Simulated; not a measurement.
Mg2ZnTe3 (ordering on rocksalt): the band gap by level of theory

All numbers come from a PAW code. Simulation only: non-magnetic, and no claim that this is the phase found in nature.

Structure: Mg2ZnTe3, ordered on the rocksalt lattice (I4/mmm) with 6 atoms a cell, at its r2SCAN minimum. Mg has 6 Te at 2.94–3.01 Å; Te has 1 Zn at 2.90 Å and 5 Mg at 2.94–3.01 Å; Te has 2 Mg at 2.94 Å and 4 Zn at 2.94 Å; Zn has 6 Te at 2.90–2.94 Å.

Space group I4/mmm (No. 139). a = 4.156 Å, b = 4.156 Å, c = 17.687 Å, α = 90.00°, β = 90.00°, γ = 90.00°
```
atom  site  symmetry       x       y       z
  Mg    4e       4mm  0.5000  0.5000  0.3339
  Te    4e       4mm  0.5000  0.5000  0.1637
  Te    2a     4/mmm  0.0000  0.0000  0.0000
  Zn    2b     4/mmm  0.5000  0.5000  0.0000
```

On this one geometry the levels give:

| level | k mesh | gap (eV) | kind | edges | least direct gap (eV) |
| --- | --- | --- | --- | --- | --- |
| PBE | 8×8×8 | none (overlap 0.45) | – | – | – |
| PBE+SOC | 8×8×8 | none (overlap 0.50) | – | – | – |
| r2SCAN | 8×8×8 | none (overlap 0.09) | – | – | – |
| HSE06 | 6×6×6 | 0.06 | indirect | G–M (0.65) → X | 0.69 |

All runs use a smearing of 0.02 eV.
Wave cutoffs: 420 eV, 500 eV (r2SCAN).
Points off the special ones are mesh points or PBE's searched band edges, reused at the other levels.

HSE06 gives an indirect gap of 0.06 eV, from G–M (0.65 of the way from G) to X; the least direct gap is 0.69 eV at Γ. (This is within a few times the smearing of 0.02 eV, so the filling near the edges can be smeared.) PBE+SOC gives no gap: the lowest nominally empty band dips 0.50 eV below the top of the last filled one (its bottom at X, the top at Γ), so the cell is a metal or semimetal at this level.

The levels disagree on the kind of gap: indirect with HSE06; no gap with PBE, PBE+SOC, r2SCAN.

Only the levels marked +SOC include spin-orbit coupling.

Time and hardware: 6 timed runs behind this (inputs of 6 atoms) took 16 s to 3.1 min of wall time each (median 33 s), on 2 threads of AMD EPYC 7R13 (Zen 3), plus one NVIDIA H100 GPU for 2 of the runs. Among them: PBE band structure, 16 s on 2 threads; r2SCAN single point, 22 s on 2 threads; PBE relaxation, 43 s on 2 threads; r2SCAN relaxation, 80 s on 2 threads; HSE06 single point, 3.1 min on one NVIDIA H100 GPU, with 2 threads. Each time covers all that its run computed. The hosts were shared, so the times are rough. The program was a development build.
